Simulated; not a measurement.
A generator proposed this cell of Sn₃GeO₄.

```xyz
8
Lattice="-2.6863 2.6863 4.8414 2.6863 -2.6863 4.8414 2.6863 2.6863 -4.8414" Properties=species:S:1:pos:R:3 pbc="T T T"
Sn    0.0000    0.0000    6.1152
Sn    2.6863    0.0000    3.5676
Sn    0.0000    2.6863    3.5676
Ge    0.0000    0.0000    1.2738
O     1.3432    1.3432   -2.4207
O     1.3432    1.3432    2.4207
O     1.3432   -1.3432    2.4207
O    -1.3432    1.3432    2.4207
```

These are results of an electronic-structure code, DFT PBE, scalar-relativistic, plane waves, PAW, not measurements. Plane waves to 420 eV, a k mesh through Γ of 4×4×4 on the computed 8-atom cell and Gaussian smearing (0.10 eV); no spin polarisation.

The zero of energy is the elements' standard structures at the same level (O₂ as a molecule); no fitted shifts are applied. The references include grey tin.

Question: What does a single point on this coarse mesh give?

Answer: The pressure is 0.4 GPa (the mean over three directions, positive in compression), the largest force is 1.66 eV/Å, and the energy is −1.17 eV/atom against the elements. The shortest distance is 2.22 Å.

Question: Is it a good guess?

Answer: A good one: relaxing gains under 0.03 eV/atom in 10 ionic steps and ends at −1.203 eV/atom on the finer mesh. The symmetry stays I4mm (No. 107). The volume per atom grows by 3.2 %, from 17.5 to 18.0 Å³. The shortest distance goes from 2.22 Å (Ge–O and Sn–O) to 2.10 Å (Ge–O). Conventional cell: a = 5.382 Å, c = 9.959 Å. Around Sn on a site of symmetry 4mm lie 4 O at 2.27 Å; Ge has 4 O at 2.10 Å; O has 1 Ge at 2.10 Å, 3 Sn at 2.24–2.27 Å and 4 O at 2.64–2.74 Å; 1 more site not described.

The last run used an 8×8×8 mesh for its 8-atom cell and Gaussian smearing of 0.02 eV. Weakly bound directions are ill-defined at this level, which has no dispersion term. The relaxation can't lower the symmetry of the start, and the grade says only how near the guess is to its own end. Symmetry constrained the relaxation, so the result can be a saddle point.

Wall-clock times with 8 atoms in the input, where recorded: PBE single point, 22 s; PBE cell relaxation (2 runs), 2.2 to 6.4 min each. They ran on one thread of Intel Xeon at 2.5 GHz (Skylake/Cascade Lake). Launch command: `dft run input.yaml --threads 1 --pin off --max-ram 2560MiB --backend cpu --events-out ev --progress --plain --runs-dir out`. This isn't a like-for-like benchmark. The hosts were shared, and the program was a development build.
